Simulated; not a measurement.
Computed with an electronic-structure code (plane waves, PAW, 500 eV cutoff): r²SCAN, scalar-relativistic, no spin polarisation, 10×10×10 k-mesh, Gaussian smearing of 0.05 eV; PAW files: the program's generated set soft_2.

A crystal of composition LuX, relaxed at this level of theory, gives this pattern between 10° and 80°.

Cu Kα1 powder pattern (kinematic, no thermal factors).
```tsv
2θ (°)	relative intensity
36.21	100
52.14	18
65.13	37
76.86	12
```

Which lattice and cell does the pattern come from?

Cubic, space group Pm-3m (No. 221), a = 3.505 Å, b = 3.505 Å, c = 3.505 Å, α = 90.00°, β = 90.00°, γ = 90.00°. The line positions fix the lattice at most, not the space group, and lines under 1 % of the strongest aren't listed; this is the group of the computed cell.

The calculation on LuX, where X is one element, gave:

- Band gap: zero (metallic)
- Density of states at the Fermi level: 0.45 states/(eV·atom)
- Bader charges: Lu 1.69; X -1.69 e
- f electrons (orthogonalised atomic orbitals): Lu 13.99
- Formation energy from the elements (0 K, uncorrected): -0.93 eV/atom
- Bulk modulus (Birch–Murnaghan): 105 GPa
- Pressure derivative B0′: 4.3

Sites: Lu on 1a, X on 1b.

Which element is X?
A. Pt
B. Au
C. Tl
D. Ir

B. X is Au, so the compound is LuAu.

The start was a prototype's sites filled with these elements; the Crystallography Open Database holds the compound in this structure.

For elements this heavy, spin–orbit coupling would shift levels and gaps; it isn't included here.

Time and hardware: 6 of the runs behind this (r2SCAN single point; inputs of 2 atoms) needed 4.1 to 18 s of wall time each (median 4.8 s), on 2 threads of Arm Neoverse V2. Launch command: `dft run input.yaml --threads 2 --pin off --max-ram 2662MiB --backend cpu --events-out ev --progress --plain --runs-dir out`. The hosts were shared, and the program was a development build.
